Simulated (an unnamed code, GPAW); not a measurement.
**Geometry or basis: what sets the conductance of a Pt chain with a Ni atom bridging one bond**

How well does a Pt chain with a Ni atom bridging one bond conduct once its atoms have relaxed, and how much do cheaper levels lose?

Main program and level: GPAW 26.7.0 and the unnamed code; unnamed-code plane waves; relaxation of the junction with the lead ends held; PAW set soft_1, in the first sound run; inputs show where later runs differ.

### 1. The starting structure

The cell holds 17 atoms: 16 Pt and 1 Ni. Cell: a = 9.000 Å, b = 9.000 Å, c = 38.600 Å, α = 90.0°, β = 90.0°, γ = 90.0°. Regions: left lead, 8 atoms (8 Pt); channel, 1 atom (1 Ni); right lead, 8 atoms (8 Pt). Vacuum lies along a and b. The structure is stacked along c, and the current runs across the ab planes.

### 2. Relaxation

Transmission follows bond lengths closely, so the atoms between the held lead ends are relaxed first, from a slightly shaken start that lets symmetry break.

Input file input.yaml:

```yaml
crystal:
  lattice:
    - [9.0, 0.0, 0.0]
    - [0.0, 9.0, 0.0]
    - [0.0, 0.0, 38.6]
  atoms:
    - { symbol: Pt, position: [0.5, 0.5, 0.0310880829] }
    - { symbol: Pt, position: [0.5, 0.5, 0.0932642487] }
    - { symbol: Pt, position: [0.5, 0.5, 0.1554404145] }
    - { symbol: Pt, position: [0.5, 0.5, 0.2176165803] }
    - { symbol: Pt, position: [0.5, 0.5, 0.2797927461] }
    - { symbol: Pt, position: [0.5, 0.5, 0.3419689119] }
    - { symbol: Pt, position: [0.5036708748, 0.5011281043, 0.4037254107] }
    - { symbol: Pt, position: [0.4957991938, 0.4936845958, 0.4663357292] }
    - { symbol: Ni, position: [0.7008972347, 0.4970928135, 0.4998274848], spin: 1.0 }
    - { symbol: Pt, position: [0.4998271799, 0.4924107239, 0.5343977823] }
    - { symbol: Pt, position: [0.493243848, 0.506198747, 0.596313913] }
    - { symbol: Pt, position: [0.5, 0.5, 0.6580310881] }
    - { symbol: Pt, position: [0.5, 0.5, 0.7202072539] }
    - { symbol: Pt, position: [0.5, 0.5, 0.7823834197] }
    - { symbol: Pt, position: [0.5, 0.5, 0.8445595855] }
    - { symbol: Pt, position: [0.5, 0.5, 0.9067357513] }
    - { symbol: Pt, position: [0.5, 0.5, 0.9689119171] }
magnetization:
  spin_polarized: true
kpoints:
  mp_grid: { grid: [1, 1, 2] }
hamiltonian:
  xc: pbe
  pseudopotentials: { kind: paw, paw: { folder: soft_1 } }
scf:
  occupations: { method: fermi_dirac, width: 0.1 }
relax:
  f_tol: 0.03
  max_steps: 80
  constraints: [{ sites: [0, 1, 2, 3, 4, 5, 11, 12, 13, 14, 15, 16] }]
```

On the command line:

```console
> dft run input.yaml --threads 4 --pin off --max-ram 8192MiB --backend cpu --events-out ev --progress --plain --runs-dir out
```

Numbers of over 12 decimals in the logs are rounded to 6 here.

Log:

```text
Engine: dft, aarch64-unknown-linux-gnu
Pseudopotentials: kind: paw
Pseudopotential: Pt, paw, valence charge 18, recommended cutoff 420 eV (normal), soft_1/Pt.paw
Pseudopotential: Ni, paw, valence charge 18, recommended cutoff 420 eV (normal), soft_1/Ni.paw
Functional definition: PBE
  parameter kappa = 0.804
  parameter beta = 0.066725
  exchange = pbe_x(kappa = kappa, mu = beta*pi^2/3)
  correlation = pbe_c(beta = beta)
Crystal: 17 atoms, lattice volume = 3126.600 Å³
Basis set: ecut = 420 eV, 61021 PW (Γ), exchange–correlation on 128×128×540 points (8 copies of the dense FFT grid, shifted against one another)
Bands: 185, of which v1, the nominal top of the filled ones, is band 153 counted from 1 (152 counted from 0)
Symmetry: 1 space group operations
Space group: P1 (ITA 1), of the structure as read, at distance tolerance 1.5e-4 Å
Magnetic group: BNS 1.1 (UNI 1), of the structure as read, at distance tolerance 1.5e-4 Å
k-points: 2
Non-local potential: Pt, projectors of the file, l = 0: 3, l = 1: 2, l = 2: 2, l = 3: 1
Non-local potential: Ni, projectors of the file, l = 0: 3, l = 1: 2, l = 2: 3, l = 3: 1
PAW form: soft (Blöchl's): semilocal exchange-correlation on the pseudo side does not see the compensation charge
PAW one-centre angular grid: Pt, 590 points (default); XC on 64 Gauss nodes
PAW one-centre angular grid: Ni, 590 points (default); XC on 64 Gauss nodes
Initial density: superposition of atomic densities (neutral atoms: chi_scale 0, normalization atom)
Starting moments: Σ|m| = 1 μB on 1 of 17 sites
Initial wavefunctions: pseudopotential atomic-orbital guess
Functional: x = pbe(κ = 0.804, μ = 0.219515), c = pbe(β = 0.066725)
SCF iter   1: F=—  HF=-206194.927623 eV  |F-HF|=—  |Δ(HF+E_count)|=         —  Δρ=1.37e-2 (↑1.35e-2 ↓1.37e-2)  dr2=1.95e1  dr2_m=3.63e-2  M=1.215 μB ∫|m|=1.407 μB  β_m=0.30  ethr=3.10e-3  ⟨swp⟩=8.0  Hψ=3090  notcnv=0  defer=14
Mixer restart at iter 1: flushing history
preconditioner: auto → LDOS  [metal: Δε(μ)=0.014 eV  Ē_g=4.385 eV  σ=0.100 eV  W_gap=0.04  n_scr=346 (ndim 8)  ℏωp=8.7 eV  f_vac=0.769  D(μ)=29.12/eV (n_scr^D=110)]
spin=Collinear: LDOS preconditioning applied to the charge; magnetization (m = ρ↑ − ρ↓) channel mixes plain (no charge-response kernel on spin).
SCF iter   2: F=—  HF=-206192.343948 eV  |F-HF|=—  |Δ(HF+E_count)|=    2.58e0  Δρ=7.88e-3 (↑7.88e-3 ↓7.78e-3)  dr2=5.73e0  dr2_m=4.10e-2  M=1.312 μB ∫|m|=1.545 μB  β_m=0.48  ethr=3.10e-3  ⟨swp⟩=2.0  Hψ=1260  notcnv=0  defer=38
SCF iter   3: F=—  HF=-206191.796527 eV  |F-HF|=—  |Δ(HF+E_count)|=   5.47e-1  Δρ=1.95e-3 (↑1.52e-3 ↓1.95e-3)  dr2=2.59e-1  dr2_m=1.51e-2  M=1.421 μB ∫|m|=1.766 μB  β_m=0.64  ethr=1.87e-3  ⟨swp⟩=3.0  Hψ=1242  notcnv=0  defer=38
SCF iter   4: F=—  HF=-206191.970555 eV  |F-HF|=—  |Δ(HF+E_count)|=         —  Δρ=8.87e-4 (↑7.30e-4 ↓8.87e-4)  dr2=2.60e-2  dr2_m=1.46e-2  M=1.368 μB ∫|m|=1.791 μB  β_m=0.64  ethr=8.48e-5  ⟨swp⟩=2.0  Hψ=1212  notcnv=0  defer=42
SCF iter   5: F=—  HF=-206191.987157 eV  |F-HF|=—  |Δ(HF+E_count)|=   1.66e-2  Δρ=5.62e-4 (↑5.62e-4 ↓3.45e-4)  dr2=1.02e-2  dr2_m=4.48e-3  M=1.374 μB ∫|m|=1.825 μB  β_m=0.79  ethr=8.51e-6  ⟨swp⟩=2.2  Hψ=1381  notcnv=0  defer=42
SCF iter   6: F=—  HF=-206191.991577 eV  |F-HF|=—  |Δ(HF+E_count)|=   4.42e-3  Δρ=4.59e-4 (↑2.04e-4 ↓4.59e-4)  dr2=1.09e-2  dr2_m=1.79e-3  M=1.363 μB ∫|m|=1.837 μB  β_m=0.72  ethr=3.33e-6  ⟨swp⟩=2.0  Hψ=1362  notcnv=0  defer=43
SCF iter   7: F=—  HF=-206191.990655 eV  |F-HF|=—  |Δ(HF+E_count)|=   9.22e-4  Δρ=8.21e-5 (↑3.82e-5 ↓8.21e-5)  dr2=2.61e-4  dr2_m=5.72e-5  M=1.378 μB ∫|m|=1.873 μB  β_m=0.71  ethr=3.33e-6  ⟨swp⟩=2.0  Hψ=1358  notcnv=0  defer=43
SCF iter   8: F=—  HF=-206191.990730 eV  |F-HF|=—  |Δ(HF+E_count)|=   7.43e-5  Δρ=4.10e-5 (↑3.21e-5 ↓4.10e-5)  dr2=9.36e-5  dr2_m=2.23e-5  M=1.380 μB ∫|m|=1.881 μB  β_m=0.84  ethr=8.53e-8  ⟨swp⟩=2.0  Hψ=1380  notcnv=0  defer=43
SCF iter   9: F=—  HF=-206191.990753 eV  |F-HF|=—  |Δ(HF+E_count)|=   2.39e-5  Δρ=3.09e-5 (↑1.92e-5 ↓3.09e-5)  dr2=2.53e-5  dr2_m=1.36e-5  M=1.387 μB ∫|m|=1.895 μB  β_m=0.92  ethr=3.06e-8  ⟨swp⟩=2.0  Hψ=1318  notcnv=0  defer=43
SCF iter  10: F=—  HF=-206191.990774 eV  |F-HF|=—  |Δ(HF+E_count)|=   2.08e-5  Δρ=1.65e-5 (↑9.56e-6 ↓1.65e-5)  dr2=2.43e-5  dr2_m=2.50e-6  M=1.392 μB ∫|m|=1.906 μB  β_m=0.81  ethr=8.27e-9  ⟨swp⟩=2.5  Hψ=1331  notcnv=0  defer=43
SCF iter  11: F=—  HF=-206191.990776 eV  |F-HF|=—  |Δ(HF+E_count)|=   1.87e-6  Δρ=1.33e-5 (↑8.96e-6 ↓1.33e-5)  dr2=1.11e-5  dr2_m=6.97e-7  M=1.395 μB ∫|m|=1.911 μB  β_m=0.70  ethr=7.95e-9  ⟨swp⟩=2.0  Hψ=1359  notcnv=0  defer=43
SCF iter  12: F=—  HF=-206191.990775 eV  |F-HF|=—  |Δ(HF+E_count)|=   8.77e-7  Δρ=4.22e-6 (↑3.12e-6 ↓4.22e-6)  dr2=1.20e-6  dr2_m=2.43e-7  M=1.395 μB ∫|m|=1.913 μB  β_m=0.82  ethr=3.64e-9  ⟨swp⟩=2.0  Hψ=1332  notcnv=0  defer=43
SCF iter  13: F=-206191.990775 eV  HF=-206191.990776 eV  |F-HF|=4.15e-7  |Δ(HF+E_count)|=   5.55e-7  Δρ=1.90e-6 (↑1.90e-6 ↓1.79e-6)  dr2=5.04e-7  dr2_m=4.13e-8  M=1.396 μB ∫|m|=1.916 μB  ethr=3.94e-10  ⟨swp⟩=1.0  Hψ=2116  notcnv=0
SCF 1 converged in 13 iterations: F = -206191.990775 eV  dr2 = 5.04e-7
  greatest PAW one-centre occupation: 1.002 electrons in one spin orbital (limit 2), on the Ni atom at site 8 (counted from 0), in its partial waves of l = 1
relax step   1: F+E_penalty+E_count = -206191.99077533 eV  Δ(F+E_penalty+E_count) = +0.000e0 eV  max|allowed force component| = 1.422e0 eV/Å  Δτ_max = 0.0000 Å  (13 SCF iters, dr2 threshold 2.25e-5 eV, accepted)
Initial density: handed on by an earlier stage of this run
Starting moments: Σ|m| = 1 μB on 1 of 17 sites; this step starts from the density that it was given
Initial wavefunctions: those handed on with the density
iter 1 solved again at ethr=4.51e-5 eV; its pass at ethr=3.10e-3 eV (dr2=1.38e-1 eV) is discarded
SCF iter   1: F=—  HF=-206192.088275 eV  |F-HF|=—  |Δ(HF+E_count)|=         —  Δρ=1.07e-3 (↑9.87e-4 ↓1.07e-3)  dr2=1.43e-1  dr2_m=2.45e-3  M=1.384 μB ∫|m|=1.888 μB  β_m=0.30  ethr=4.51e-5  ⟨swp⟩=1.5  Hψ=2134  notcnv=0  defer=46
preconditioner: auto → LDOS  [metal: Δε(μ)=0.021 eV  Ē_g=4.588 eV  σ=0.100 eV  W_gap=0.05  n_scr=346 (ndim 8)  ℏωp=8.7 eV  f_vac=0.777  D(μ)=31.41/eV (n_scr^D=120)]
spin=Collinear: LDOS preconditioning applied to the charge; magnetization (m = ρ↑ − ρ↓) channel mixes plain (no charge-response kernel on spin).
SCF iter   2: F=—  HF=-206192.077597 eV  |F-HF|=—  |Δ(HF+E_count)|=   1.07e-2  Δρ=6.73e-4 (↑6.73e-4 ↓6.37e-4)  dr2=5.75e-2  dr2_m=2.24e-3  M=1.406 μB ∫|m|=1.911 μB  β_m=0.49  ethr=4.51e-5  ⟨swp⟩=1.0  Hψ=740  notcnv=0  defer=46
[...]
relax step  18: F+E_penalty+E_count = -206192.58683434 eV  Δ(F+E_penalty+E_count) = +2.825e-4 eV  max|allowed force component| = 6.210e-2 eV/Å  Δτ_max = 0.0470 Å  (9 SCF iters, dr2 threshold 3.70e-6 eV, rejected (line search))
SCF iter   1: F=—  HF=-206192.588137 eV  |F-HF|=—  |Δ(HF+E_count)|=         —  Δρ=6.08e-4 (↑4.23e-4 ↓6.08e-4)  dr2=1.90e-2  dr2_m=1.95e-3  M=2.672 μB ∫|m|=3.058 μB  β_m=0.65  ethr=5.05e-5  ⟨swp⟩=4.0  Hψ=1619  notcnv=0  defer=40
preconditioner: auto → LDOS  [metal: Δε(μ)=0.002 eV  Ē_g=4.583 eV  σ=0.100 eV  W_gap=0.00  n_scr=264 (ndim 8)  ℏωp=8.7 eV  f_vac=0.775  D(μ)=31.93/eV (n_scr^D=120)]
spin=Collinear: LDOS preconditioning applied to the charge; magnetization (m = ρ↑ − ρ↓) channel mixes plain (no charge-response kernel on spin).
SCF iter   2: F=—  HF=-206192.587680 eV  |F-HF|=—  |Δ(HF+E_count)|=   4.57e-4  Δρ=2.02e-4 (↑1.48e-4 ↓2.02e-4)  dr2=3.28e-3  dr2_m=3.10e-4  M=2.671 μB ∫|m|=3.057 μB  β_m=0.47  ethr=6.22e-6  ⟨swp⟩=2.0  Hψ=1434  notcnv=0  defer=40
SCF iter   3: F=—  HF=-206192.587592 eV  |F-HF|=—  |Δ(HF+E_count)|=   8.85e-5  Δρ=1.18e-4 (↑7.34e-5 ↓1.18e-4)  dr2=8.69e-4  dr2_m=1.15e-4  M=2.668 μB ∫|m|=3.055 μB  β_m=0.55  ethr=1.07e-6  ⟨swp⟩=2.0  Hψ=1062  notcnv=0  defer=40
SCF iter   4: F=—  HF=-206192.587742 eV  |F-HF|=—  |Δ(HF+E_count)|=   1.50e-4  Δρ=2.84e-5 (↑2.84e-5 ↓2.47e-5)  dr2=1.72e-4  dr2_m=6.45e-6  M=2.667 μB ∫|m|=3.054 μB  β_m=0.63  ethr=2.84e-7  ⟨swp⟩=2.0  Hψ=834  notcnv=0  defer=40
SCF iter   5: F=—  HF=-206192.587758 eV  |F-HF|=—  |Δ(HF+E_count)|=   1.69e-5  Δρ=1.47e-5 (↑1.47e-5 ↓1.33e-5)  dr2=3.57e-5  dr2_m=2.31e-6  M=2.665 μB ∫|m|=3.052 μB  β_m=0.68  ethr=5.63e-8  ⟨swp⟩=1.5  Hψ=891  notcnv=0  defer=40
SCF iter   6: F=—  HF=-206192.587758 eV  |F-HF|=—  |Δ(HF+E_count)|=   8.22e-7  Δρ=8.22e-6 (↑8.22e-6 ↓6.80e-6)  dr2=6.07e-6  dr2_m=8.05e-7  M=2.663 μB ∫|m|=3.051 μB  β_m=0.66  ethr=1.17e-8  ⟨swp⟩=2.0  Hψ=1066  notcnv=0  defer=40
SCF iter   7: F=—  HF=-206192.587758 eV  |F-HF|=—  |Δ(HF+E_count)|=   5.96e-8  Δρ=5.04e-6 (↑4.00e-6 ↓5.04e-6)  dr2=1.69e-6  dr2_m=4.27e-7  M=2.662 μB ∫|m|=3.049 μB  β_m=0.76  ethr=1.98e-9  ⟨swp⟩=2.0  Hψ=1355  notcnv=0  defer=40
SCF iter   8: F=—  HF=-206192.587758 eV  |F-HF|=—  |Δ(HF+E_count)|=   4.59e-7  Δρ=3.34e-6 (↑2.40e-6 ↓3.34e-6)  dr2=4.45e-7  dr2_m=1.51e-7  M=2.661 μB ∫|m|=3.048 μB  β_m=0.74  ethr=5.52e-10  ⟨swp⟩=2.0  Hψ=1355  notcnv=0  defer=40
SCF iter   9: F=—  HF=-206192.587758 eV  |F-HF|=—  |Δ(HF+E_count)|=   7.33e-8  Δρ=2.16e-6 (↑2.16e-6 ↓1.63e-6)  dr2=1.31e-7  dr2_m=7.18e-8  M=2.660 μB ∫|m|=3.047 μB  β_m=0.82  ethr=1.45e-10  ⟨swp⟩=2.0  Hψ=1370  notcnv=0  defer=40
SCF iter  10: F=—  HF=-206192.587758 eV  |F-HF|=—  |Δ(HF+E_count)|=   5.14e-8  Δρ=1.45e-6 (↑1.10e-6 ↓1.45e-6)  dr2=8.45e-8  dr2_m=2.66e-8  M=2.659 μB ∫|m|=3.047 μB  β_m=0.77  ethr=4.27e-11  ⟨swp⟩=2.0  Hψ=1375  notcnv=0  defer=40
iter 11 did not close the SCF: its close was put off for a magnetic moment that had not settled (scf_convergence_deferred on its scf_iter line)
SCF iter  11: F=-206192.587758 eV  HF=-206192.587758 eV  |F-HF|=6.13e-8  |Δ(HF+E_count)|=   1.40e-8  Δρ=1.20e-6 (↑5.75e-7 ↓1.20e-6)  dr2=7.46e-8  dr2_m=1.47e-8  M=2.659 μB ∫|m|=3.047 μB  β_m=0.66  ethr=2.76e-11  ⟨swp⟩=2.0  Hψ=2416  notcnv=0
iter 12 did not close the SCF: its close was put off for a magnetic moment that had not settled (scf_convergence_deferred on its scf_iter line)
SCF iter  12: F=-206192.587758 eV  HF=-206192.587758 eV  |F-HF|=2.31e-8  |Δ(HF+E_count)|=   1.34e-9  Δρ=8.17e-7 (↑4.17e-7 ↓8.17e-7)  dr2=2.99e-8  dr2_m=9.46e-9  M=2.659 μB ∫|m|=3.046 μB  β_m=0.73  ethr=2.44e-11  ⟨swp⟩=2.0  Hψ=2202  notcnv=0
SCF iter  13: F=-206192.587758 eV  HF=-206192.587758 eV  |F-HF|=4.10e-9  |Δ(HF+E_count)|=   2.39e-9  Δρ=3.21e-7 (↑3.21e-7 ↓2.72e-7)  dr2=6.52e-9  dr2_m=1.97e-9  M=2.658 μB ∫|m|=3.046 μB  ethr=9.77e-12  ⟨swp⟩=2.0  Hψ=1720  notcnv=0
SCF 19 converged in 13 iterations: F = -206192.587758 eV  dr2 = 6.52e-9
relax step  19: F+E_penalty+E_count = -206192.58775817 eV  Δ(F+E_penalty+E_count) = -6.413e-4 eV  max|allowed force component| = 7.842e-3 eV/Å  Δτ_max = 0.0235 Å  (13 SCF iters, accepted)
SCF converged after 13 iterations
Magnetization: 2.6584 μB (154.3292 up, 151.6708 down)
Absolute magnetization: 3.0487 μB (∫|ρ↑−ρ↓|, with the PAW one-centre terms)
Spin contamination: 0.4977 ħ² per cell (⟨S²⟩ above its minimum at these occupations)
Per-site moments (μB) at R_I (Å): [(-0.00587851, 0.990000), (0.010334, 0.990000), (0.00653977, 0.990000), (-0.014088, 0.990000), (-0.016478, 0.990000), (0.057214, 0.981375), (0.234747, 0.981375), (0.410369, 0.932302), (0.998308, 0.932302), (0.410160, 0.932332), (0.234295, 0.981375), (0.056780, 0.981375), (-0.016646, 0.990000), (-0.014024, 0.990000), (0.00666557, 0.990000), (0.010336, 0.990000), (-0.0059243, 0.990000)]
Free energy (F): -206192.587758 eV
Harris-Foulkes:  -206192.587758 eV  (|F-HF|=4.10e-9)
Internal energy: -206191.508420 eV  (E = F + TS)
E sigma→0 (E₀):  -206192.048089 eV
Entropy (-TS):   -1.079339 eV (-63.491 meV/atom)
Fermi energy:    -3.628319 eV
--- Per-component energies (eV) ---
  E_band       = -10082.481214
  E_kinetic    = 9869.891997
  E_local      = -105486.760409  (includes V_loc(G=0)·N_el)
  E_nonlocal   = 3171.885292
  E_hartree    = 46254.144903
  E_xc         = -3779.311142
  E_vxc        = -4413.386678  (∫ρ·V_xc dr)
  E_paw        = -153422.914646  (= ΣΔE_a)
  E_vpaw       = -5732.420642  (= ΣTr[D̂ρ^β])
  E_aug_tail   = 0.018659  (compensation charges beyond the density's cutoff)
  E_ewald      = -2798.463072
  E_smearing   = -1.079339  (= −TS)
  E_closure    = 0.000000  (closes the sum)
  Σ components = -206192.587758   (vs F -206192.587758, Δ=0.00e0)
--- Forces (eV/Å), atoms counted from 1 ---
  atom   1  Pt    -0.01327622    -0.00183126    -0.01325961
  atom   2  Pt    -0.02249019    -0.00208782    -0.01227534
  atom   3  Pt    -0.01587544    -0.00199476     0.01656810
  atom   4  Pt     0.07296733     0.01049457     0.07831430
  atom   5  Pt     0.16884492     0.02214857    -0.05955382
  atom   6  Pt    -0.18478266    -0.02681229    -0.47870828
  atom   7  Pt    -0.00784157     0.00168259    -0.00156737
  atom   8  Pt     0.00148331    -0.00125367    -0.00325510
  atom   9  Ni     0.00190752     0.00322124     0.00129575
  atom  10  Pt    -0.00168261    -0.00096787     0.00425869
  atom  11  Pt    -0.00413466    -0.00100852     0.00255374
  atom  12  Pt    -0.18484373    -0.03323034     0.47563198
  atom  13  Pt     0.16772810     0.02820927     0.05866749
  atom  14  Pt     0.07272798     0.01218855    -0.07777858
  atom  15  Pt    -0.01559757    -0.00169906    -0.01621151
  atom  16  Pt    -0.02205018    -0.00411494     0.01227447
  atom  17  Pt    -0.01309582    -0.00294469     0.01305878
  max |Σ_I F_I| component: 1.37e-5 eV/Å
--- Relaxed structure (19 steps of the walk, 17 accepted, 0 SCFs on fresh bases) ---
  F+E_penalty+E_count = -206192.58775817 eV   max|allowed force component| = 7.842e-3 eV/Å
  atoms:
    - { symbol: Pt, position: [0.5, 0.5, 0.0310880829] }
    - { symbol: Pt, position: [0.5, 0.5, 0.0932642487] }
    - { symbol: Pt, position: [0.5, 0.5, 0.1554404145] }
    - { symbol: Pt, position: [0.5, 0.5, 0.2176165803] }
    - { symbol: Pt, position: [0.5, 0.5, 0.2797927461] }
    - { symbol: Pt, position: [0.5, 0.5, 0.3419689119] }
    - { symbol: Pt, position: [0.649846, 0.520706, 0.392514] }
    - { symbol: Pt, position: [0.551098, 0.502188, 0.449976] }
    - { symbol: Ni, position: [0.679356, 0.527922, 0.499957] }
    - { symbol: Pt, position: [0.551190, 0.502141, 0.549952] }
    - { symbol: Pt, position: [0.648890, 0.524740, 0.607431] }
    - { symbol: Pt, position: [0.5, 0.5, 0.6580310881] }
    - { symbol: Pt, position: [0.5, 0.5, 0.7202072539] }
    - { symbol: Pt, position: [0.5, 0.5, 0.7823834197] }
    - { symbol: Pt, position: [0.5, 0.5, 0.8445595855] }
    - { symbol: Pt, position: [0.5, 0.5, 0.9067357513] }
    - { symbol: Pt, position: [0.5, 0.5, 0.9689119171] }
```

Run time: 19 min. Hardware: 4 threads of Arm Neoverse V1, shared host; peak memory 5.7 GiB.

Step by step:

```
step  energy less that of the first step (eV)  largest force component (eV/Å)
   1                                   0.0000                          1.4220
   2                                  -0.0846                          0.4090
   3                                  -0.1676                          0.1874
   4                                  -0.2396                          0.1621
   5                                  -0.2930                          0.1961
   6                                  -0.3346                          0.1439
   7                                  -0.3519                          0.2849
   8                                  -0.3961                          0.2464
   9                                  -0.4293                          0.3570
  10                                  -0.4765                          0.4303
  11                                  -0.5268                          0.3143
  12                                  -0.5651                          0.1648
  13                                  -0.5836                          0.0509
  14                                  -0.5929                          0.0184
  15                                  -0.5879                          0.3028
  16                                  -0.5956                          0.0239
  17                                  -0.5963                          0.0608
  18                                  -0.5961                          0.0621
  19                                  -0.5970                          0.0078
```

Relaxation steps 15, 18 were tried and not accepted.

The atoms that moved most (Å):

```
atom      dx     dy      dz  length
Pt11   1.401  0.167   0.429   1.475
 Pt7   1.316  0.176  -0.433   1.396
 Pt8   0.498  0.077  -0.631   0.808
Pt10   0.462  0.088   0.600   0.763
 Ni9  -0.194  0.277   0.005   0.339
```

This step gave:

```yaml
free_energy: -206192.5878 eV
smearing_term_ts: 1.079 eV
magnetization: 2.658 μB
absolute_magnetization: 3.049 μB
symmetry_operations: 1
```

Site moment by atom:

```
atom  site moment (μB)
 Pt1            -0.006
 Pt2             0.010
 Pt3             0.007
 Pt4            -0.014
 Pt5            -0.016
 Pt6             0.057
 Pt7             0.235
 Pt8             0.410
 Ni9             0.998
Pt10             0.410
Pt11             0.234
Pt12             0.057
Pt13            -0.017
Pt14            -0.014
Pt15             0.007
Pt16             0.010
Pt17            -0.006
```

The relaxation lowered the energy of the cell by 0.597 eV.

(Continued in part 2 of 4.)

[Logs are printed without paths, hosts, clocks, repeated set-up lines and the standing remarks that a program may print on its own settings, such as how far it seeks lower states.]

[Hosts, paths, dates, database ids (printed as entryN), source tags and the programs' standing remarks are cut or masked in the printed files.]
